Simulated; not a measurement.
# Formation energy of ScSi (CrB-type structure)

The computed numbers are results of PBE, scalar-relativistic (no spin polarisation) in a plane-wave PAW code at 420 eV, Γ-centred 10×10×10 mesh, 0.05 eV Gaussian smearing; PAW files: the program's generated set soft_2.

The cell came from substitution into a structure type; no database entry of this phase was matched, which doesn't show that none exists.

It takes space group Cmcm (No. 63, orthorhombic). The conventional cell has a = 3.997 Å, b = 9.912 Å, c = 3.664 Å, α = 90.00°, β = 90.00°, γ = 90.00°. Around Sc (site symmetry m2m) lie 7 Si at 2.77 to 2.96 Å. Around Si (site symmetry m2m) lie 2 Si at 2.44 Å and 5 Sc at 2.77 Å. (Neighbours are counted to 15 % beyond the shortest distance.)

The elements were computed in their standard states with the same datasets, cutoff and functional. Absolute energies hang on the potentials; compare differences alone.

Energy of the relaxed cell (4 atoms, smearing extrapolated to zero): -5546.598 eV. Elements, in eV/atom: Sc -2135.809, Si -635.810.

What is the formation energy?

[-5546.598 − (2 × -2135.809 + 2 × -635.810)] / 4 = -0.84 eV/atom, or -81 kJ per mole of atoms.

The value is for 0 K, without zero-point energy. A negative value shows stability against the elements alone, not against other compounds or structures.

The PBE single point behind this (4 atoms in its input) took 46 s on 2 threads of Arm Neoverse V2, with a peak memory of 0.83 GiB. Command: `dft run input.yaml --threads 2 --pin off --max-ram 2662MiB --backend cpu --events-out ev --progress --plain --runs-dir out`. The host was shared, and the program was a development build.
